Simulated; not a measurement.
Theory: DFT PBE, scalar-relativistic, plane waves, PAW. Settings: cutoff 420 eV, Γ-centred meshes spaced at most about 0.3 Å⁻¹, and about 0.25 Å⁻¹ or finer for metals (2π included), Gaussian smearing. No spin polarisation.

These are static total energies at zero pressure.

Problem. Which of these relaxed structures of Be₂Ir is the lowest in energy?
A.

Space group P6/mmm (No. 191). a = 3.621 Å, b = 3.621 Å, c = 2.666 Å, α = 90.00°, β = 90.00°, γ = 120.00°
```
atom  site  symmetry       x       y       z
  Be    2d      -6m2  0.3333  0.6667  0.5000
  Ir    1a     6/mmm  0.0000  0.0000  0.0000
```

B.

Space group P-3m1 (No. 164). a = 2.694 Å, b = 2.694 Å, c = 5.453 Å, α = 90.00°, β = 90.00°, γ = 120.00°
```csv
atom,site,symmetry,x,y,z
Be,2d,3m.,0.3333,0.6667,0.3294
Ir,1a,-3m.,0.0000,0.0000,0.0000
```

C.

Space group P4/mmm (No. 123). a = 3.723 Å, b = 3.723 Å, c = 2.727 Å, α = 90.00°, β = 90.00°, γ = 90.00°
```csv
atom,site,symmetry,x,y,z
Be,2f,mmm.,0.5000,0.0000,0.0000
Ir,1b,4/mmm,0.0000,0.0000,0.5000
```

Solution. A. The next of these, C, lies 223 meV/atom higher. Forms: A P6/mmm; C P4/mmm; B cadmium iodide type, P-3m1. Counting all near atoms (those within 1.25 times the shortest distance at each site; a plus sign parts nearer from farther groups): A has Be 3+6, Ir 14; C has Be 4+6, Ir 8+2; B has Be 6+6, Ir 6+6. All come from invented guesses.

Spin–orbit coupling, which can matter for Ir, is left out. Cells relaxed within their symmetry can be saddle points. Some structure types and database cells were kept out of the candidates from the start, so a known form may be missing.
